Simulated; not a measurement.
input.yaml

```yaml
crystal:
  lattice:
    - [0.0, 2.9376936961, 2.9376936961]
    - [2.9376936961, 0.0, 2.9376936961]
    - [2.9376936961, 2.9376936961, 0.0]
  atoms:
    - { symbol: Ir, position: [0.125, 0.125, 0.125] }
    - { symbol: Ir, position: [0.875, 0.875, 0.875] }
hamiltonian:
  xc: blyp
  pseudopotentials:
    kind: paw
    paw:
      Ir: "pseudopotentials/Ir.paw"
basis:
  ecutwfc: 420
  fft_grid_basis: typed
kpoints:
  mp_grid: { grid: [11, 11, 11], shift: [0, 0, 0] }
magnetization:
  spin_polarized: false
scf:
  occupations: { method: fermi_dirac, width: 0.1 }
  lower_state_search: "off"
output:
  stress: true
```

Terminal output

```
Engine: dft, x86_64-unknown-linux-gnu
Pseudopotentials: kind: paw
Pseudopotential: Ir, paw, valence charge 17, recommended cutoff 420 eV (normal) 
Functional definition: BLYP
  parameter beta = 0.0042
  parameter a = 0.04918
  parameter b = 0.132
  parameter c = 0.2533
  parameter d = 0.349
  exchange = b88_x(beta = beta)
  correlation = lyp_c(a = a, b = b, c = c, d = d)
Crystal: 2 atoms, lattice volume = 50.705 Å³
Basis set: ecut = 420 eV, 965 PW (Γ), exchange–correlation on 60×60×60 points (8 copies of the dense FFT grid, shifted against one another)
Bands: 21, of which v1, the nominal top of the filled ones, is band 17 counted from 1 (16 counted from 0)
Symmetry: 48 space group operations
Space group: Fd-3m (ITA 227), of the structure as read, at distance tolerance 3.7e-5 Å
k-points: 56 of 1331
Non-local potential: Ir, projectors of the file, l = 0: 3, l = 1: 2, l = 2: 2, l = 3: 1
PAW form: soft (Blöchl's): semilocal exchange-correlation on the pseudo side does not see the compensation charge
PAW frozen core: Ir, regenerated for the run's functional, and the local potential with it (the file was generated under x = pbe(κ = 0.804, μ = 0.2195149727645171), c = pbe(β = 0.06672455060314922))
PAW one-centre angular grid: Ir, 590 points (default); XC on 64 Gauss nodes
Initial density: superposition of atomic densities (neutral atoms: chi_scale 0, normalization atom), corrected by the library's trained network
Initial wavefunctions: pseudopotential atomic-orbital guess
Functional: x = b88, c = lyp
SCF iter   1: F=—  HF=-23920.186031 eV  |F-HF|=—  |Δ(HF+E_count)|=         —  Δρ=1.11e-2  dr2=4.46e-2  ethr=1.77e-3  ⟨swp⟩=5.7  Hψ=4892  notcnv=0
SCF iter   2: F=—  HF=-23920.182057 eV  |F-HF|=—  |Δ(HF+E_count)|=   3.97e-3  Δρ=3.96e-3  dr2=5.26e-3  ethr=1.31e-4  ⟨swp⟩=2.0  Hψ=2313  notcnv=0
SCF iter   3: F=—  HF=-23920.181003 eV  |F-HF|=—  |Δ(HF+E_count)|=   1.05e-3  Δρ=1.14e-3  dr2=8.20e-4  ethr=1.55e-5  ⟨swp⟩=2.0  Hψ=2037  notcnv=0
SCF iter   4: F=—  HF=-23920.180801 eV  |F-HF|=—  |Δ(HF+E_count)|=   2.02e-4  Δρ=2.83e-4  dr2=5.21e-5  ethr=2.41e-6  ⟨swp⟩=2.0  Hψ=1620  notcnv=0
SCF iter   5: F=—  HF=-23920.180786 eV  |F-HF|=—  |Δ(HF+E_count)|=   1.50e-5  Δρ=3.37e-5  dr2=7.41e-7  ethr=1.53e-7  ⟨swp⟩=2.0  Hψ=1649  notcnv=0
SCF iter   6: F=-23920.180786 eV  HF=-23920.180786 eV  |F-HF|=1.27e-9  |Δ(HF+E_count)|=   1.13e-7  Δρ=2.38e-6  dr2=3.21e-9  ethr=2.94e-10  ⟨swp⟩=4.9  Hψ=4342  notcnv=0
SCF 1 converged in 6 iterations: F = -23920.180786 eV  dr2 = 3.21e-9
SCF converged after 6 iterations
Free energy (F): -23920.180786 eV
Harris-Foulkes:  -23920.180786 eV  (|F-HF|=1.27e-9)
Internal energy: -23920.081202 eV  (E = F + TS)
E sigma→0 (E₀):  -23920.130994 eV
Entropy (-TS):   -0.099584 eV (-49.792 meV/atom)
Fermi energy:    12.527442 eV
--- Per-component energies (eV) ---
  E_band       = -590.063747
  E_kinetic    = 1232.708987
  E_local      = -3985.293643  (includes V_loc(G=0)·N_el)
  E_nonlocal   = 146.096103
  E_hartree    = 1529.190725
  E_xc         = -521.913654
  E_vxc        = -580.509178  (∫ρ·V_xc dr)
  E_paw        = -18505.737126  (= ΣΔE_a)
  E_vpaw       = -461.443613  (= ΣTr[D̂ρ^β])
  E_aug_tail   = 0.000084  (compensation charges beyond the density's cutoff)
  E_ewald      = -3815.432980
  E_core_change = 0.300302  (= ΣΔE_core)
  E_smearing   = -0.099584  (= −TS)
  E_closure    = -0.000000  (closes the sum)
  Σ components = -23920.180786   (vs F -23920.180786, Δ=0.00e0)
--- Stress (GPa, compression-positive) ---
      -13.372130      -0.000000      -0.000000
       -0.000000     -13.372130       0.000000
        0.000000       0.000000     -13.372130
  P = ⅓ Tr σ = -13.3721 GPa (-133.721 kbar)
```

The BLYP equation of state behind this (2 atoms in its input) needed 1.4 s on 2 threads of Intel Xeon Platinum 8259CL (Skylake/Cascade Lake). The host was shared, so the time is rough. The program was a development build.
